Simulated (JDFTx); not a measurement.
# CrN (Pm-3m) in JDFTx: reference runs

Aim: a first look at CrN with PBE, on the cell as given and on a disturbed one.

All numbers are computed with JDFTx 1.7.0 (patched build); they aren't measurements. Logs are shortened: lines on timing, memory, paths and dates and some standing lists are left out, and cuts for length are marked. The log counts tension as positive stress, the text compression.

## 1. Starting point

It takes space group Pm-3m (No. 221, cubic). The conventional cell has a = 2.509 Å, b = 2.509 Å, c = 2.509 Å, α = 90.00°, β = 90.00°, γ = 90.00°. Cr (site symmetry m-3m) is surrounded by 8 N at 2.17 Å. N (site symmetry m-3m) is surrounded by 8 Cr at 2.17 Å.

The cell was built by a generator and needn't be a form met in nature.

## 2. Single point, PBE, collinear spin, ferromagnetic start

Input file CrN.in:

```
lattice \
    4.7407370316     0.0000000000     0.0000000000 \
    0.0000000000     4.7407370316     0.0000000000 \
    0.0000000000     0.0000000000     4.7407370316
coords-type Lattice
ion Cr     0.5000000000     0.5000000000     0.5000000000 1
ion N      0.0000000000     0.0000000000     0.0000000000 1

ion-species pseudo/Cr.upf
ion-species pseudo/N.upf
elec-cutoff 47 376
elec-ex-corr gga-PBE
kpoint-folding 11 11 11
elec-smearing Fermi 0.0018374661
elec-n-bands 17
spintype z-spin
initial-magnetic-moments Cr 3
elec-initial-magnetization 3 no
electronic-SCF nIterations 100 energyDiffThreshold 1e-09
electronic-minimize nIterations 30 energyDiffThreshold 1e-7
converge-empty-states yes
forces-output-coords Cartesian

dump-name run.$VAR
dump End Ecomponents EigStats BandEigs Kpoints Forces Stress ElecDensity Dtot
```

Potentials or basis: PseudoDojo-SR-PBE-0.5-standard with smoothed tails.

Launch:

```bash
jdftx -c 1 -i CrN.in -o CrN.out
```

What it wrote:

```text
*************** JDFTx 1.7.0 (patched build) ***************

Input parsed successfully to the following command list (including defaults):
[... the input with its defaults ...]

---------- Setting up symmetries ----------

Found 48 point-group symmetries of the bravais lattice
Found 48 space-group symmetries with basis
Applied RMS atom displacement 0 bohrs to make symmetries exact.

---------- Initializing the Grid ----------
R =
[      4.74074            0            0  ]
[            0      4.74074            0  ]
[            0            0      4.74074  ]
unit cell volume = 106.546
G =
[    1.32536          0          0  ]
[          0    1.32536          0  ]
[          0          0    1.32536  ]
Minimum fftbox size, Smin = [  44  44  44  ]
Chosen fftbox size, S = [  48  48  48  ]

---------- Initializing tighter grid for wavefunction operations ----------
R =
[      4.74074            0            0  ]
[            0      4.74074            0  ]
[            0            0      4.74074  ]
unit cell volume = 106.546
G =
[    1.32536          0          0  ]
[          0    1.32536          0  ]
[          0          0    1.32536  ]
Minimum fftbox size, Smin = [  32  32  32  ]
Chosen fftbox size, S = [  32  32  32  ]

---------- Exchange Correlation functional ----------
Initalized PBE GGA exchange.
Initalized PBE GGA correlation.

---------- Setting up pseudopotentials ----------
Width of ionic core gaussian charges (only for fluid interactions / plotting) set to 0

Reading pseudopotential file 'pseudo/Cr.upf':
  'Cr' pseudopotential, 'PBE' functional
  Generated using ONCVPSP code by D. R. Hamann
  14 valence electrons, 4 orbitals, 6 projectors, 1001 radial grid points, with lMax = 2
    3S    l: 0   occupation:  2.0   eigenvalue: -2.719139
    3P    l: 1   occupation:  6.0   eigenvalue: -1.670009
    3D    l: 2   occupation:  5.0   eigenvalue: -0.107060
    4S    l: 0   occupation:  1.0   eigenvalue: -0.147267
  Core radius for overlap checks: 1.64 bohrs.

Reading pseudopotential file 'pseudo/N.upf':
  'N' pseudopotential, 'PBE' functional
  Generated using ONCVPSP code by D. R. Hamann
  5 valence electrons, 2 orbitals, 4 projectors, 1001 radial grid points, with lMax = 1
    2S    l: 0   occupation:  2.0   eigenvalue: -0.682907
    2P    l: 1   occupation:  3.0   eigenvalue: -0.260548
  Core radius for overlap checks: 1.31 bohrs.

Initialized 2 species with 2 total atoms.

Folded 1 k-points by 11x11x11 to 1331 k-points.

---------- Setting up k-points, bands, fillings ----------
Reduced to 56 k-points under symmetry.
Computing the number of bands and number of electrons
Calculating initial fillings.
nElectrons:  19.000000   nBands: 17   nStates: 112

----- Setting up reduced wavefunction bases (one per k-point) -----
average nbasis = 1640.247 , ideal nbasis = 1639.753

---------- Setting up ewald sum ----------
Optimum gaussian width for ewald sums = 1.684939 bohr.
Real space sum over 1331 unit cells with max indices [  5  5  5  ]
Reciprocal space sum over 2197 terms with max indices [  6  6  6  ]

---------- Allocating electronic variables ----------
Initializing wave functions:  linear combination of atomic orbitals
Note: number of bands (17) exceeds available atomic orbitals (14)
Cr (M=3) pseudo-atom majority spin occupations:   s ( 1 1 )  p ( 3 )  d ( 3.5 )
Cr (M=3) pseudo-atom minority spin occupations:   s ( 1 1 )  p ( 3 )  d ( 0.5 )
N pseudo-atom occupations:   s ( 2 )  p ( 3 )
	FillingsUpdate:  mu: +0.490230486  nElectrons: 19.000000  magneticMoment: [ Abs: 1.63347  Tot: +1.55678 ]
LCAOMinimize: Iter:   0  F: -95.6491441898160417  |grad|_K:  1.048e-02  alpha:  1.000e+00
	FillingsUpdate:  mu: +0.590377106  nElectrons: 19.000000  magneticMoment: [ Abs: 1.77856  Tot: +1.51343 ]
LCAOMinimize: Iter:   1  F: -96.1820038588873985  |grad|_K:  6.382e-03  alpha:  1.592e-01  linmin: -2.593e-01  cgtest:  7.464e-01
LCAOMinimize: Encountered beta<0, resetting CG.
[... 29 lines of inner loops ...]
LCAOMinimize: Iter:  12  F: -96.3519516270020944  |grad|_K:  3.894e-06  alpha:  9.538e-01  linmin: -2.376e-05  cgtest:  2.479e-03
	FillingsUpdate:  mu: +0.738902992  nElectrons: 19.000000  magneticMoment: [ Abs: 1.24199  Tot: +0.90408 ]
LCAOMinimize: Iter:  13  F: -96.3519516806484546  |grad|_K:  9.787e-07  alpha:  2.188e-01  linmin:  3.723e-04  cgtest: -7.294e-03
LCAOMinimize: Converged (|Delta F|<1.000000e-06 for 2 iters).

-------- Electronic minimization -----------
Will mix electronic density at each iteration.
	FillingsUpdate:  mu: +0.738902992  nElectrons: 19.000000  magneticMoment: [ Abs: 1.24199  Tot: +0.90408 ]
	FillingsUpdate:  mu: +0.734106188  nElectrons: 19.000000  magneticMoment: [ Abs: 1.24199  Tot: +0.90408 ]
SCF: Cycle:  0   F: -96.379529449702304   dF: -2.758e-02   |Residual|: 3.846e-02   |deigs|: 1.388e-01
	FillingsUpdate:  mu: +0.731460606  nElectrons: 19.000000  magneticMoment: [ Abs: 1.23654  Tot: +0.91886 ]
SCF: Cycle:  1   F: -96.379887099484648   dF: -3.576e-04   |Residual|: 1.748e-02   |deigs|: 8.746e-03
	FillingsUpdate:  mu: +0.727279515  nElectrons: 19.000000  magneticMoment: [ Abs: 1.25182  Tot: +0.93772 ]
SCF: Cycle:  2   F: -96.379671580474579   dF: +2.155e-04   |Residual|: 1.791e-02   |deigs|: 4.022e-03
	FillingsUpdate:  mu: +0.728443381  nElectrons: 19.000000  magneticMoment: [ Abs: 1.26752  Tot: +0.94573 ]
SCF: Cycle:  3   F: -96.380056929327537   dF: -3.853e-04   |Residual|: 3.892e-03   |deigs|: 1.515e-03
	FillingsUpdate:  mu: +0.728467560  nElectrons: 19.000000  magneticMoment: [ Abs: 1.28828  Tot: +0.95656 ]
SCF: Cycle:  4   F: -96.380058314549842   dF: -1.385e-06   |Residual|: 2.244e-03   |deigs|: 3.485e-04
	FillingsUpdate:  mu: +0.728548259  nElectrons: 19.000000  magneticMoment: [ Abs: 1.29698  Tot: +0.96166 ]
SCF: Cycle:  5   F: -96.380060491460924   dF: -2.177e-06   |Residual|: 1.093e-03   |deigs|: 1.570e-04
	FillingsUpdate:  mu: +0.728530724  nElectrons: 19.000000  magneticMoment: [ Abs: 1.30412  Tot: +0.96562 ]
SCF: Cycle:  6   F: -96.380060865027076   dF: -3.736e-07   |Residual|: 3.262e-04   |deigs|: 1.167e-04
	FillingsUpdate:  mu: +0.728537374  nElectrons: 19.000000  magneticMoment: [ Abs: 1.30655  Tot: +0.96704 ]
SCF: Cycle:  7   F: -96.380060889977145   dF: -2.495e-08   |Residual|: 6.674e-05   |deigs|: 8.453e-05
	FillingsUpdate:  mu: +0.728543802  nElectrons: 19.000000  magneticMoment: [ Abs: 1.30630  Tot: +0.96694 ]
SCF: Cycle:  8   F: -96.380060893179589   dF: -3.202e-09   |Residual|: 3.185e-05   |deigs|: 9.003e-05
	FillingsUpdate:  mu: +0.728541623  nElectrons: 19.000000  magneticMoment: [ Abs: 1.30629  Tot: +0.96694 ]
SCF: Cycle:  9   F: -96.380060893950727   dF: -7.711e-10   |Residual|: 9.089e-06   |deigs|: 1.429e-04
	FillingsUpdate:  mu: +0.728540361  nElectrons: 19.000000  magneticMoment: [ Abs: 1.30631  Tot: +0.96695 ]
SCF: Cycle: 10   F: -96.380060894083528   dF: -1.328e-10   |Residual|: 4.045e-06   |deigs|: 1.152e-04
SCF: Converged (|Delta E|<1.000000e-09 for 2 iters).

Setting wave functions to eigenvectors of Hamiltonian
Converging empty states (this may take a while):
EmptyStates: None of the convergence criteria satisfied.
|deigs|: 6.404e-04

# Stress tensor in Cartesian coordinates [Eh/a0^3]:
[ -4.62334e-05            0            0  ]
[            0 -4.62334e-05            0  ]
[            0            0 -4.62334e-05  ]

# Ionic positions in lattice coordinates:
ion Cr   0.500000000000000   0.500000000000000   0.500000000000000 1
ion N   0.000000000000000   0.000000000000000   0.000000000000000 1

# Forces in Cartesian coordinates:
force Cr  -0.000000000000000   0.000000000000000   0.000000000000000 1
force N   0.000000000000000  -0.000000000000000  -0.000000000000000 1

# Energy components:
   Eewald =      -77.9745611116107398
       EH =       18.4465077808951108
     Eloc =      -61.8783577228704829
      Enl =       -7.3470079545187010
      Exc =      -16.2804600796022250
 Exc_core =        2.9849034740233504
       KE =       45.6693077844517461
-------------------------------------
     Etot =      -96.3796678292319200
       TS =        0.0003930648516024
-------------------------------------
        F =      -96.3800608940835275

IonicMinimize: Iter:   0  F: -96.380060894083528  |grad|_K:       -nan
IonicMinimize: None of the convergence criteria satisfied after 0 iterations.

#--- Lowdin population analysis ---
# oxidation-state Cr +0.712
# magnetic-moments Cr +1.146
# oxidation-state N -0.651
# magnetic-moments N -0.190

Dumping 'run.eigStats' ...
	eMin: -1.952953 at state 0 ( [ +0.000000 +0.000000 +0.000000 ] spin 1 )
	HOMO: +0.727183 at state 14 ( [ +0.000000 +0.181818 +0.454545 ] spin 1 )
	mu  : +0.728539
	LUMO: +0.728937 at state 49 ( [ +0.272727 +0.363636 +0.363636 ] spin 1 )
	eMax: +1.666248 at state 56 ( [ +0.000000 +0.000000 +0.000000 ] spin -1 )
	HOMO-LUMO gap: +0.001755
	Optical gap  : +0.005029 at state 49 ( [ +0.272727 +0.363636 +0.363636 ] spin 1 )
WARNING: the last solve of the electrons (or of bands or displaced states from it) ended unconverged.
Done!
```

Wall time 57 s (1 thread of Intel Xeon 6975P-C (Granite Rapids), shared host); peak memory 0.17 GiB.

Results:

```yaml
Free_energy: -2622.6351 eV
Pressure: 1.4 GPa
Band_gap_on_the_k_mesh: none (metal or under the smearing width)
Net_moment: 0.97 μB per cell
Absolute_moment: 1.31 μB per cell
Site_moments: Cr +1.15; N -0.19 μB
Loewdin_charges: Cr +0.71; N -0.65 e
```

Levels at points of the mesh, in eV from the Fermi level:
Spin up:
| k point | band 7 | band 8 | band 9 | band 10 | band 11 | band 12 | band 13 |
| --- | --- | --- | --- | --- | --- | --- | --- |
| (0.00, 0.00, 0.00) | -3.94 | -1.28 | -1.28 | -1.28 | 0.27 | 0.27 | 0.27 |
Spin down:
| k point | band 5 | band 6 | band 7 | band 8 | band 9 | band 10 | band 11 | band 12 | band 13 |
| --- | --- | --- | --- | --- | --- | --- | --- | --- | --- |
| (0.00, 0.00, 0.00) | -18.39 | -3.26 | -3.26 | -1.53 | -1.53 | -1.53 | 1.75 | 1.75 | 1.75 |

Caveat: the empty levels aren't tightly converged; a cell with one magnetic atom can't hold antiferromagnetic order, which such compounds often take. With open d or f shells a metallic result of PBE can be an artefact of self-interaction; +U or a hybrid may open a gap.

## 3. Single point, PBE, collinear spin, ferromagnetic start (atoms moved at random, drawn with an rms of 0.05 Å)

Changes to CrN.in since step 2:

```diff
@@ -5,4 +5,4 @@
 coords-type Lattice
-ion Cr     0.5000000000     0.5000000000     0.5000000000 1
-ion N      0.0000000000     0.0000000000     0.0000000000 1
+ion Cr     0.4991380000     0.5019560000     0.4969260000 1
+ion N      0.0132660000     0.0054930000     0.0013960000 1
```

Potentials or basis: PseudoDojo-SR-PBE-0.5-standard with smoothed tails.

Launch:

```bash
jdftx -c 1 -i CrN.in -o CrN.out
```

It took 10 min on 1 thread of Intel Xeon 6975P-C (Granite Rapids), shared host; peak memory 1.5 GiB.

The run converged. Its results:

| Quantity | Value |
| --- | --- |
| Free energy | -2622.6352 eV |
| Pressure | 1.5 GPa |
| Largest force | 0.007 eV/Å |
| Band gap on the k mesh | none (metal or under the smearing width) |
| Net moment | 0.96 μB per cell |
| Absolute moment | 1.30 μB per cell |
| Site moments | Cr +1.14; N -0.19 μB |
| Loewdin charges | Cr +0.71; N -0.65 e |

Forces in eV/Å, atoms in the order of the input:
```
Cr  -0.007 -0.001 -0.002
N    0.007  0.002  0.002
```

Stress tensor (GPa, compression positive):
```
1.66 0.14 0.17
0.14 1.43 0.04
0.17 0.04 1.44
```

Levels at points of the mesh, in eV from the Fermi level:
Spin up:
```csv
k point,band 7,band 8,band 9,band 10,band 11,band 12,band 13
"(0.00, 0.00, 0.00)",-3.95,-1.30,-1.29,-1.24,0.27,0.28,0.29
```
Spin down:
| k point | band 7 | band 8 | band 9 | band 10 | band 11 | band 12 |
| --- | --- | --- | --- | --- | --- | --- |
| (0.00, 0.00, 0.00) | -3.27 | -1.54 | -1.53 | -1.48 | 1.74 | 1.75 |

Caveat: a cell with one magnetic atom can't hold antiferromagnetic order, which such compounds often take.
